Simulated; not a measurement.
What DFT gives for GdInAu

```
Gd In Au
1.0
     3.82974    6.63330    0.00000
    -3.82974    6.63330    0.00000
     0.00000    0.00000    3.88853
Gd In Au
3 3 3
Cartesian
  0.6511 6.6333 1.9443
  1.5893 2.7528 1.9443
  -2.2404 3.8805 1.9443
  -1.9532 6.6333 0.0000
  2.8915 5.0081 0.0000
  -0.9383 1.6252 0.0000
  0.0000 0.0000 1.9443
  -0.0004 4.4224 0.0000
  0.0004 8.8442 0.0000
```

Single point with PBE, with U = 4.69 eV and J = 0.76 eV on Gd f (atomic projectors), collinear spin. Cutoff 420 eV, PAW datasets, 4×4×6 Γ-centred k mesh, cold filling (width 0.0248 eV).

Magnetic state (reached from a saved solution, and it need not be the lowest): Gd1 up, Gd2 down, Gd3 up.

(1) Where is the largest force?

(2) How large are the moments?

(3) Is the cell too large or too small?

(4) How is the charge shared?

(5) Is there a gap?

Origin: a known structure type with other elements, at an estimated volume, so it need not be a known compound.

## Answers

(1) The largest is on In5 (and as large on other atoms): 1.06 eV/Å, components (-0.53, -0.92, 0.00). It makes 134° with the line to a nearest neighbour, Au7 at 2.70 Å.

(2) Gd1 +7.15, Gd2 -7.17, Gd3 +7.15 μB of spin moment in Bader basins; net size 7.16 μB a cell.

(3) The pressure is 8.8 GPa (compression positive), so with the atoms held at these fractions the cell would first expand; the forces are large, so a full relaxation may end otherwise. The principal stresses 7.7, 7.8, 10.8 GPa differ, so its shape would change too.

(4) Bader charges in e: Gd +1.47, In +0.02, Au -1.58 to -1.33. In the mean Gd gives up most and Au takes most.

(5) It is a metal, with about 3.4 states/eV a cell as the mean within 0.25 eV of the Fermi level, mostly Gd d (55 %) and In p (22 %).

Cost: the run behind this (9 atoms in its input) took 4.5 min (wall time) on 2 threads of Arm Neoverse V1, with a peak memory of 2.5 GiB. Command: `dft run input.yaml --threads 2 --pin off --max-ram 5120MiB --backend cpu --events-out ev --progress --plain --runs-dir out`. The host was shared, and the program was a development build.
